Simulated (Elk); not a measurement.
# Mo (bcc type): the cost of one run

Method: DFT PBEsol, with the methods named in each step, in Elk 11.2.3 with local patches.

## Step 1: The structure to begin with

It takes space group Im-3m (No. 229, cubic). Conventional cell: a = 3.163 Å, b = 3.163 Å, c = 3.163 Å, α = 90.00°, β = 90.00°, γ = 90.00°. Around Mo (site symmetry m-3m) lie 8 Mo at 2.74 Å.

Coordinates:

```cif
data_structure
_symmetry_space_group_name_H-M 'P 1'
_symmetry_Int_Tables_number 1
_cell_length_a 3.1628
_cell_length_b 3.1628
_cell_length_c 3.1628
_cell_angle_alpha 90.000
_cell_angle_beta 90.000
_cell_angle_gamma 90.000
_cell_volume 31.64
loop_
_atom_site_label
_atom_site_type_symbol
_atom_site_fract_x
_atom_site_fract_y
_atom_site_fract_z
_atom_site_occupancy
Mo1 Mo 0.00000 0.00000 0.00000 1
Mo2 Mo 0.50000 0.50000 0.50000 1
```

Elk's input and logs are in atomic units (hartree, bohr).

Atoms are numbered in the order of the input: Mo1, Mo2.

## Step 2: Ground state, Elk

The input, elk.in:

```
tasks
  0

xctype
  22

rgkmax
  7.0

gmaxvr
  12.0

lmaxapw
  8

lmaxo
  6

lmaxi
  3

nrmtscf
  1.5

nempty
  5

epspot
  1e-06

epsengy
  1e-05

maxscl
  120

lradstp
  4

swidth
  0.003

sppath
  './'

avec
  5.97679748904 0.00000000000 0.00000000000
  0.00000000000 5.97679748904 0.00000000000
  0.00000000000 0.00000000000 5.97679748904

atoms
  1
  'Mo.in'
  2
  0.000000000000 0.000000000000 0.000000000000   0.000 0.000 0.000
  0.500000000000 0.500000000000 0.500000000000   0.000 0.000 0.000

ngridk
  8 8 8
```

Elk's species files are used as shipped, but for the radius rmt:

```
Mo.in: 0.308607E-06    2.4500    48.6428    600    : rminsp, rmt, rmaxsp, nrmt
```

The run is started by

```console
> OMP_NUM_THREADS=1 elk
```

Q: Estimate wall time and peak memory on 1 thread of Intel Xeon Platinum 8259CL at 2.50GHz (Skylake/Cascade Lake), shared host.

About 10 s, with a peak of 0.05 GiB.
